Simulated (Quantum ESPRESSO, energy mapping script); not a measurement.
**MnS: exchange couplings from total energies (strain in the xy plane -3 %)**

How strongly do the moments of MnS couple under PBE+U (4 eV), QE, GBRV? The plan is to run several orders and fit a Heisenberg model.

Calculated with Quantum ESPRESSO 7.5; PBE with U = 4 eV on Mn d, ortho-atomic projectors; plane waves, U on orthogonalised atomic orbitals unless named otherwise, collinear spin, no spin–orbit coupling.

The database entry behind the starting cell differs from later determinations by our own check (an axis about 0.2 % short against later determinations), so it need not match the best structure at ambient conditions.

## (1) The starting structure

It takes space group I4/mmm (No. 139, tetragonal). The conventional cell has a = 3.573 Å, b = 3.573 Å, c = 5.209 Å, α = 90.00°, β = 90.00°, γ = 90.00°. Nearest to Mn lie 6 S at 2.53 to 2.60 Å. Nearest to S lie 6 Mn at 2.53 to 2.60 Å. Farther neighbours and most contacts between anions are not listed.

Structure file:

```cif
data_structure
_symmetry_space_group_name_H-M 'P 1'
_symmetry_Int_Tables_number 1
_cell_length_a 3.6285
_cell_length_b 3.6285
_cell_length_c 3.5728
_cell_angle_alpha 60.506
_cell_angle_beta 60.506
_cell_angle_gamma 58.988
_cell_volume 33.25
loop_
_atom_site_label
_atom_site_type_symbol
_atom_site_fract_x
_atom_site_fract_y
_atom_site_fract_z
_atom_site_occupancy
Mn1 Mn 0.00000 0.00000 0.00000 1
S2 S 0.50000 0.50000 0.50000 1
```

This cell differs from the given one by: strain in the xy plane -3 %. Atoms follow the cell and are not relaxed.

A Hubbard U penalises fractional filling of the shell. It raises the cost of virtual hops to the neighbours, so couplings that rest on such hops usually weaken. These runs use Quantum ESPRESSO.

## (2) Parallel start in cell A (4 atoms)

Each cell gets its own parallel run on the same mesh, so that most of the mesh error cancels in the differences.

The potential files are GBRV's for PBE; pw.x takes the functional from them.

pw.in reads:

```
&control
  calculation = 'scf'
  prefix = 'pw'
  outdir = './tmp/'
  pseudo_dir = './pseudo/'
  verbosity = 'low'
/
&system
  ibrav = 0
  nat = 4
  ntyp = 2
  ecutwfc = 45
  ecutrho = 360
  nbnd = 38
  occupations = 'smearing'
  smearing = 'fd'
  degauss = 0.00367493
  nspin = 2
  starting_magnetization(1) = 0.3000
/
&electrons
  conv_thr = 1.0e-08
  electron_maxstep = 120
  mixing_beta = 0.3
  mixing_mode = 'plain'
/
ATOMIC_SPECIES
  Mn 54.9380 Mn.upf
  S 32.0600 S.upf
CELL_PARAMETERS angstrom
  0.00000000 -2.52636500 -2.60450000
  -2.52636500 0.00000000 -2.60450000
  2.52636500 2.52636500 -5.20900000
ATOMIC_POSITIONS crystal
  Mn 0.50000000 0.50000000 0.50000000
  Mn 0.00000000 0.00000000 0.00000000
  S 0.75000000 0.75000000 0.75000000
  S 0.25000000 0.25000000 0.25000000
K_POINTS automatic
  7 7 7 0 0 0
HUBBARD {ortho-atomic}
U Mn-3d 4
```

Started as:

```bash
> OMP_NUM_THREADS=1 mpirun -n 4 pw.x -nk 4 -in pw.in > pw.out
```

The log of the run:

```text
Program PWSCF v.7.5 starts
[...]
unit-cell volume          =     448.7176 (a.u.)^3
     number of atoms/cell      =            4
[...]
number of electrons       =        42.00
     number of Kohn-Sham states=           38
     kinetic-energy cutoff     =      45.0000  Ry
     charge density cutoff     =     360.0000  Ry
     scf convergence threshold =      1.0E-08
[...]
Exchange-correlation=  SLA  PW   PBX  PBC
[...]
Hubbard projectors: ortho-atomic
     Hubbard parameters of DFT+U (Dudarev formulation) in eV:
[...]
atomic species   magnetization
[...]
4 Sym. Ops., with inversion, found
[...]
number of k points=   100  Fermi-Dirac smearing, width (Ry)=  0.0037
[...]
Number of occupied Hubbard levels =   10.0000
     Atomic wfc used for Hubbard projectors are orthogonalized
[...]
iteration #  1     ecut=    45.00 Ry     beta= 0.30
[...]
Number of occupied Hubbard levels =   10.0205
     total energy              =    -470.45204521 Ry
     estimated scf accuracy    <       0.96308951 Ry
     total magnetization       =     9.98 Bohr mag/cell
     absolute magnetization    =     9.98 Bohr mag/cell
     iteration #  2     ecut=    45.00 Ry     beta= 0.30
[...]
total energy              =    -470.61723591 Ry
     estimated scf accuracy    <       0.04389511 Ry
     total magnetization       =    10.00 Bohr mag/cell
     absolute magnetization    =    10.00 Bohr mag/cell
     iteration #  3     ecut=    45.00 Ry     beta= 0.30
[...]
total energy              =    -470.63314730 Ry
     estimated scf accuracy    <       0.01728022 Ry
     total magnetization       =    10.00 Bohr mag/cell
     absolute magnetization    =    10.00 Bohr mag/cell
     iteration #  4     ecut=    45.00 Ry     beta= 0.30
[...]
total energy              =    -470.63426273 Ry
     estimated scf accuracy    <       0.00166157 Ry
     total magnetization       =    10.00 Bohr mag/cell
     absolute magnetization    =    10.00 Bohr mag/cell
     iteration #  5     ecut=    45.00 Ry     beta= 0.30
[...]
total energy              =    -470.63470088 Ry
     estimated scf accuracy    <       0.00010171 Ry
     total magnetization       =    10.00 Bohr mag/cell
     absolute magnetization    =    10.00 Bohr mag/cell
     iteration #  6     ecut=    45.00 Ry     beta= 0.30
[...]
total energy              =    -470.63468039 Ry
     estimated scf accuracy    <       0.00010917 Ry
     total magnetization       =    10.00 Bohr mag/cell
     absolute magnetization    =    10.00 Bohr mag/cell
     iteration #  7     ecut=    45.00 Ry     beta= 0.30
[...]
total energy              =    -470.63471522 Ry
     estimated scf accuracy    <       0.00000841 Ry
     total magnetization       =    10.00 Bohr mag/cell
     absolute magnetization    =    10.00 Bohr mag/cell
     iteration #  8     ecut=    45.00 Ry     beta= 0.30
[...]
total energy              =    -470.63471632 Ry
     estimated scf accuracy    <       0.00000141 Ry
     total magnetization       =    10.00 Bohr mag/cell
     absolute magnetization    =    10.00 Bohr mag/cell
     iteration #  9     ecut=    45.00 Ry     beta= 0.30
[...]
total energy              =    -470.63471682 Ry
     estimated scf accuracy    <       0.00000002 Ry
     total magnetization       =    10.00 Bohr mag/cell
     absolute magnetization    =    10.00 Bohr mag/cell
     iteration # 10     ecut=    45.00 Ry     beta= 0.30
[...]
Magnetic moment per site  (integrated on atomic sphere of radius R)
     atom   1 (R=0.287)  charge= 13.0678  magn=  4.4394
     atom   2 (R=0.287)  charge= 13.0681  magn=  4.4396
     atom   3 (R=0.287)  charge=  4.5618  magn=  0.1339
     atom   4 (R=0.287)  charge=  4.5618  magn=  0.1339
     End of self-consistent calculation
     =================== HUBBARD OCCUPATIONS ===================
     ------------------------ ATOM    1 ------------------------
     Tr[ns(  1)] (up, down, total) =   4.96660  0.28861  5.25521
     Atomic magnetic moment for atom   1 =   4.67799
     SPIN  1
     eigenvalues:
       0.989  0.990  0.996  0.996  0.996
     eigenvectors (columns):
      -0.000 -1.000  0.000  0.001 -0.000
      -0.000 -0.000  0.001 -0.707  0.707
       0.000 -0.000  0.001 -0.707 -0.707
       1.000 -0.000 -0.000 -0.000  0.000
       0.000  0.000  1.000  0.002 -0.000
     occupation matrix ns (before diag.):
       0.990 -0.000 -0.000  0.000  0.000
      -0.000  0.996 -0.000  0.000 -0.000
      -0.000 -0.000  0.996 -0.000 -0.000
       0.000  0.000 -0.000  0.989 -0.000
[...]
SPIN  2
     eigenvalues:
[...]
eigenvectors (columns):
[...]
occupation matrix ns (before diag.):
[...]
------------------------ ATOM    2 ------------------------
     Tr[ns(  2)] (up, down, total) =   4.96660  0.28861  5.25521
     Atomic magnetic moment for atom   2 =   4.67799
     SPIN  1
     eigenvalues:
[...]
eigenvectors (columns):
[...]
occupation matrix ns (before diag.):
[...]
SPIN  2
     eigenvalues:
[...]
eigenvectors (columns):
[...]
occupation matrix ns (before diag.):
       0.101 -0.000 -0.000  0.000  0.000
      -0.000  0.023 -0.000 -0.000 -0.000
      -0.000 -0.000  0.023  0.000 -0.000
       0.000 -0.000  0.000  0.116 -0.000
       0.000 -0.000 -0.000 -0.000  0.025
     Number of occupied Hubbard levels =   10.5104
     Number of k-points >= 100: set verbosity='high' to print the bands.
     the Fermi energy is    11.5733 ev
!    total energy              =    -470.63471692 Ry
     estimated scf accuracy    <          1.5E-09 Ry
     smearing contrib. (-TS)   =      -0.00001116 Ry
     internal energy E=F+TS    =    -470.63470576 Ry
     The total energy is F=E-TS. E is the sum of the following terms:
     one-electron contribution =    -256.03840839 Ry
     hartree contribution      =     144.71751712 Ry
     xc contribution           =     -70.67723230 Ry
     ewald contribution        =    -288.72370474 Ry
     Hubbard energy            =       0.08712256 Ry
     total magnetization       =    10.00 Bohr mag/cell
     absolute magnetization    =    10.00 Bohr mag/cell
     convergence has been achieved in  10 iterations
=------------------------------------------------------------------------------=
   JOB DONE.
=------------------------------------------------------------------------------=
```

Run time: 97 s. Hardware: 4 MPI ranks of Arm Neoverse V1, shared host; peak memory 0.81 GiB.

Spin moment in the sphere by atom:

```csv
atom,spin moment in the sphere (μB)
Mn1,4.44
Mn2,4.44
S3,0.13
S4,0.13
```

The run ends ferromagnetic.

## (3) Order 2: compensated +−, cell A of 4 atoms

This order reverses 2 of the 4 neighbours at 3.57 Å, 4 of the 8 neighbours at 3.63 Å and 4 of the 4 neighbours at 5.05 Å, counted for an average magnetic atom.

pw.in, as its differences from that of step 2:

```diff
@@ -10,6 +10,6 @@
   nat = 4
-  ntyp = 2
+  ntyp = 3
   ecutwfc = 45
   ecutrho = 360
-  nbnd = 38
+  nbnd = 33
   occupations = 'smearing'
@@ -19,2 +19,3 @@
   starting_magnetization(1) = 0.3000
+  starting_magnetization(2) = -0.3000
 /
@@ -27,3 +28,4 @@
 ATOMIC_SPECIES
-  Mn 54.9380 Mn.upf
+  Mn1 54.9380 Mn.upf
+  Mn2 54.9380 Mn.upf
   S 32.0600 S.upf
@@ -34,4 +36,4 @@
 ATOMIC_POSITIONS crystal
-  Mn 0.50000000 0.50000000 0.50000000
-  Mn 0.00000000 0.00000000 0.00000000
+  Mn1 0.50000000 0.50000000 0.50000000
+  Mn2 0.00000000 0.00000000 0.00000000
   S 0.75000000 0.75000000 0.75000000
@@ -41,2 +43,3 @@
 HUBBARD {ortho-atomic}
-U Mn-3d 4
+U Mn1-3d 4
+U Mn2-3d 4
```

The log of the run:

```text
[banner, memory and clock lines left out]
Program PWSCF v.7.5 starts
[...]
unit-cell volume          =     448.7176 (a.u.)^3
     number of atoms/cell      =            4
[...]
number of electrons       =        42.00
     number of Kohn-Sham states=           33
     kinetic-energy cutoff     =      45.0000  Ry
     charge density cutoff     =     360.0000  Ry
     scf convergence threshold =      1.0E-08
[...]
Exchange-correlation=  SLA  PW   PBX  PBC
[...]
Hubbard projectors: ortho-atomic
     Hubbard parameters of DFT+U (Dudarev formulation) in eV:
[...]
atomic species   magnetization
[...]
4 Sym. Ops., with inversion, found
[...]
number of k points=   100  Fermi-Dirac smearing, width (Ry)=  0.0037
[...]
Number of occupied Hubbard levels =   10.0000
     Atomic wfc used for Hubbard projectors are orthogonalized
[...]
iteration #  1     ecut=    45.00 Ry     beta= 0.30
[...]
Number of occupied Hubbard levels =   10.0496
     total energy              =    -470.45038038 Ry
     estimated scf accuracy    <       0.98832679 Ry
     total magnetization       =    -0.00 Bohr mag/cell
     absolute magnetization    =     9.28 Bohr mag/cell
     iteration #  2     ecut=    45.00 Ry     beta= 0.30
[...]
total energy              =    -470.62704081 Ry
     estimated scf accuracy    <       0.04186343 Ry
     total magnetization       =    -0.00 Bohr mag/cell
     absolute magnetization    =     9.37 Bohr mag/cell
     iteration #  3     ecut=    45.00 Ry     beta= 0.30
[...]
total energy              =    -470.64463549 Ry
     estimated scf accuracy    <       0.01851488 Ry
     total magnetization       =     0.00 Bohr mag/cell
     absolute magnetization    =     9.35 Bohr mag/cell
[...]
total energy              =    -470.64709799 Ry
[...]
iteration # 11     ecut=    45.00 Ry     beta= 0.30
[...]
total energy              =    -470.64709804 Ry
     estimated scf accuracy    <       0.00000004 Ry
     total magnetization       =    -0.00 Bohr mag/cell
     absolute magnetization    =     9.37 Bohr mag/cell
     iteration # 12     ecut=    45.00 Ry     beta= 0.30
[...]
Magnetic moment per site  (integrated on atomic sphere of radius R)
     atom   1 (R=0.287)  charge= 13.0784  magn=  4.3433
     atom   2 (R=0.287)  charge= 13.0787  magn= -4.3434
     atom   3 (R=0.287)  charge=  4.5536  magn= -0.0000
     atom   4 (R=0.287)  charge=  4.5536  magn= -0.0000
     End of self-consistent calculation
     =================== HUBBARD OCCUPATIONS ===================
     ------------------------ ATOM    1 ------------------------
     Tr[ns(  1)] (up, down, total) =   4.95771  0.33860  5.29631
     Atomic magnetic moment for atom   1 =   4.61911
     SPIN  1
     eigenvalues:
       0.986  0.988  0.994  0.994  0.995
     eigenvectors (columns):
       0.000 -0.994 -0.086 -0.000  0.062
       0.049  0.045 -0.006  0.705  0.706
[...]
occupation matrix ns (before diag.):
[...]
SPIN  2
     eigenvalues:
[...]
eigenvectors (columns):
[...]
occupation matrix ns (before diag.):
[...]
------------------------ ATOM    2 ------------------------
     Tr[ns(  2)] (up, down, total) =   0.33860  4.95771  5.29631
     Atomic magnetic moment for atom   2 =  -4.61911
     SPIN  1
     eigenvalues:
[...]
eigenvectors (columns):
[...]
occupation matrix ns (before diag.):
[...]
SPIN  2
     eigenvalues:
[...]
eigenvectors (columns):
[...]
occupation matrix ns (before diag.):
[...]
0.000  0.000 -0.000  0.986 -0.000
      -0.000  0.000  0.000 -0.000  0.994
     Number of occupied Hubbard levels =   10.5926
     Number of k-points >= 100: set verbosity='high' to print the bands.
     the Fermi energy is    11.4710 ev
!    total energy              =    -470.64709806 Ry
     estimated scf accuracy    <          2.7E-09 Ry
     smearing contrib. (-TS)   =      -0.00000000 Ry
     internal energy E=F+TS    =    -470.64709806 Ry
     The total energy is F=E-TS. E is the sum of the following terms:
     one-electron contribution =    -256.21951424 Ry
     hartree contribution      =     144.84312531 Ry
     xc contribution           =     -70.64818958 Ry
     ewald contribution        =    -288.72370474 Ry
     Hubbard energy            =       0.10118519 Ry
     total magnetization       =     0.00 Bohr mag/cell
     absolute magnetization    =     9.37 Bohr mag/cell
     convergence has been achieved in  12 iterations
```

Elapsed: 97 s, on 4 MPI ranks; peak memory 0.66 GiB; 6.5 min of CPU time.

Spin moment in the sphere by atom:

| atom | spin moment in the sphere (μB) |
| --- | --- |
| Mn1 | 4.34 |
| Mn2 | -4.34 |
| S3 | 0.00 |
| S4 | 0.00 |

The run ends antiferromagnetic, 84.27 meV a magnetic atom below the parallel order of its cell.

## (4) Order 3: parallel, cell B of 4 atoms

A new cell needs its own zero of energy.

This run holds the same structure in another cell (c 6.317 → 5.053 Å, α 71.7 → 90.0°, β 71.7 → 90.0°, γ 59.0 → 88.3°).

pw.in reads:

```
&control
  calculation = 'scf'
  prefix = 'pw'
  outdir = './tmp/'
  pseudo_dir = './pseudo/'
  verbosity = 'low'
/
&system
  ibrav = 0
  nat = 4
  ntyp = 2
  ecutwfc = 45
  ecutrho = 360
  nbnd = 38
  occupations = 'smearing'
  smearing = 'fd'
  degauss = 0.00367493
  nspin = 2
  starting_magnetization(1) = 0.3000
/
&electrons
  conv_thr = 1.0e-08
  electron_maxstep = 120
  mixing_beta = 0.3
  mixing_mode = 'plain'
/
ATOMIC_SPECIES
  Mn 54.9380 Mn.upf
  S 32.0600 S.upf
CELL_PARAMETERS angstrom
  0.00000000 -2.52636500 -2.60450000
  0.00000000 2.52636500 -2.60450000
  5.05273000 0.00000000 0.00000000
ATOMIC_POSITIONS crystal
  Mn 0.50000000 0.50000000 0.50000000
  Mn 0.00000000 0.00000000 0.00000000
  S 0.50000000 0.50000000 0.00000000
  S 0.00000000 0.00000000 0.50000000
K_POINTS automatic
  6 6 4 0 0 0
HUBBARD {ortho-atomic}
U Mn-3d 4
```

The log of the run:

```text
[banner, memory and clock lines left out]
Program PWSCF v.7.5 starts
[...]
unit-cell volume          =     448.7176 (a.u.)^3
     number of atoms/cell      =            4
[...]
number of electrons       =        42.00
     number of Kohn-Sham states=           38
     kinetic-energy cutoff     =      45.0000  Ry
     charge density cutoff     =     360.0000  Ry
[...]
The total energy is F=E-TS. E is the sum of the following terms:
     one-electron contribution =    -256.03896522 Ry
     hartree contribution      =     144.71841633 Ry
     xc contribution           =     -70.67746278 Ry
     ewald contribution        =    -288.72370474 Ry
     Hubbard energy            =       0.08714578 Ry
     total magnetization       =    10.00 Bohr mag/cell
     absolute magnetization    =    10.00 Bohr mag/cell
     convergence has been achieved in  10 iterations
[key lines of the parts left out:]
!    total energy              =    -470.63459384 Ry
the Fermi energy is    11.5580 ev
```

It took 36 s on 4 MPI ranks; peak memory 0.6 GiB.

The run ends ferromagnetic. For each magnetic atom its energy differs from the parallel run of the first cell by 0.88 meV, an error that one common reference would have brought in.

## (5) Order 4: compensated +−, cell B of 4 atoms

This order reverses 4 of the 4 neighbours at 3.57 Å, 4 of the 8 neighbours at 3.63 Å and 0 of the 4 neighbours at 5.05 Å, counted for an average magnetic atom.

pw.in, as its differences from that of step 4:

```diff
@@ -10,6 +10,6 @@
   nat = 4
-  ntyp = 2
+  ntyp = 3
   ecutwfc = 45
   ecutrho = 360
-  nbnd = 38
+  nbnd = 33
   occupations = 'smearing'
@@ -19,2 +19,3 @@
   starting_magnetization(1) = 0.3000
+  starting_magnetization(2) = -0.3000
 /
@@ -27,3 +28,4 @@
 ATOMIC_SPECIES
-  Mn 54.9380 Mn.upf
+  Mn1 54.9380 Mn.upf
+  Mn2 54.9380 Mn.upf
   S 32.0600 S.upf
@@ -34,4 +36,4 @@
 ATOMIC_POSITIONS crystal
-  Mn 0.50000000 0.50000000 0.50000000
-  Mn 0.00000000 0.00000000 0.00000000
+  Mn1 0.50000000 0.50000000 0.50000000
+  Mn2 0.00000000 0.00000000 0.00000000
   S 0.50000000 0.50000000 0.00000000
@@ -41,2 +43,3 @@
 HUBBARD {ortho-atomic}
-U Mn-3d 4
+U Mn1-3d 4
+U Mn2-3d 4
```

The log of the run:

```text
[banner, memory and clock lines left out]
Program PWSCF v.7.5 starts
[...]
unit-cell volume          =     448.7176 (a.u.)^3
     number of atoms/cell      =            4
[...]
number of electrons       =        42.00
     number of Kohn-Sham states=           33
     kinetic-energy cutoff     =      45.0000  Ry
     charge density cutoff     =     360.0000  Ry
[...]
The total energy is F=E-TS. E is the sum of the following terms:
     one-electron contribution =    -256.01196591 Ry
     hartree contribution      =     144.66356561 Ry
     xc contribution           =     -70.65903840 Ry
     ewald contribution        =    -288.72370474 Ry
     Hubbard energy            =       0.09180802 Ry
     total magnetization       =    -0.00 Bohr mag/cell
     absolute magnetization    =     9.64 Bohr mag/cell
     convergence has been achieved in  12 iterations
[key lines of the parts left out:]
!    total energy              =    -470.63933651 Ry
the Fermi energy is    11.7215 ev
```

The job ended after 39 s (4 MPI ranks; peak memory 0.6 GiB; 2.6 min of CPU time).

The run ends antiferromagnetic, 32.34 meV a magnetic atom below the parallel order of its cell.

## (6) Parallel start in cell C (6 atoms)

The parallel order again, as the reference for this cell.

pw.in reads:

```
&control
  calculation = 'scf'
  prefix = 'pw'
  outdir = './tmp/'
  pseudo_dir = './pseudo/'
  verbosity = 'low'
/
&system
  ibrav = 0
  nat = 6
  ntyp = 2
  ecutwfc = 45
  ecutrho = 360
  nbnd = 54
  occupations = 'smearing'
  smearing = 'fd'
  degauss = 0.00367493
  nspin = 2
  starting_magnetization(1) = 0.3000
/
&electrons
  conv_thr = 1.5e-08
  electron_maxstep = 120
  mixing_beta = 0.3
  mixing_mode = 'plain'
/
ATOMIC_SPECIES
  Mn 54.9380 Mn.upf
  S 32.0600 S.upf
CELL_PARAMETERS angstrom
  0.00000000 2.52636500 2.60450000
  -2.52636500 0.00000000 -2.60450000
  -5.05273000 -5.05273000 5.20900000
ATOMIC_POSITIONS crystal
  Mn 0.00000000 0.00000000 0.00000000
  Mn 0.33333333 0.66666667 0.66666667
  Mn 0.66666667 0.33333333 0.33333333
  S 0.66666667 0.33333333 0.83333333
  S 0.00000000 0.00000000 0.50000000
  S 0.33333333 0.66666667 0.16666667
K_POINTS automatic
  7 7 3 0 0 0
HUBBARD {ortho-atomic}
U Mn-3d 4
```

The log of the run:

```text
[banner, memory and clock lines left out]
Program PWSCF v.7.5 starts
[...]
unit-cell volume          =     673.0765 (a.u.)^3
     number of atoms/cell      =            6
[...]
number of electrons       =        63.00
     number of Kohn-Sham states=           54
     kinetic-energy cutoff     =      45.0000  Ry
     charge density cutoff     =     360.0000  Ry
[...]
The total energy is F=E-TS. E is the sum of the following terms:
     one-electron contribution =    -384.05789848 Ry
     hartree contribution      =     217.07666992 Ry
     xc contribution           =    -106.01594502 Ry
     ewald contribution        =    -433.08555711 Ry
     Hubbard energy            =       0.13066877 Ry
     total magnetization       =    15.00 Bohr mag/cell
     absolute magnetization    =    15.00 Bohr mag/cell
     convergence has been achieved in  11 iterations
[key lines of the parts left out:]
!    total energy              =    -705.95207437 Ry
the Fermi energy is    11.5756 ev
```

Wall time 1.7 min (4 MPI ranks); peak memory 0.77 GiB; 6.9 min of CPU time.

The run ends ferromagnetic. For each magnetic atom its energy differs from the parallel run of the first cell by -0.01 meV, an error that one common reference would have brought in.

(Part 1 of 2 ends here.)

[Logs and program files are shortened in this print: banners, set-up blocks, solver, clock and traceback lines can be left out without a mark of their own.]

[Logs are printed without paths, hosts, clocks, repeated set-up lines and the standing remarks that a program may print on its own settings, such as how far it seeks lower states.]

[Hosts, paths, dates, database ids (printed as entryN), source tags and the programs' standing remarks are cut or masked in the printed files.]

[Where a cell is said to come from a database of computed structures, the database is the Materials Project.]
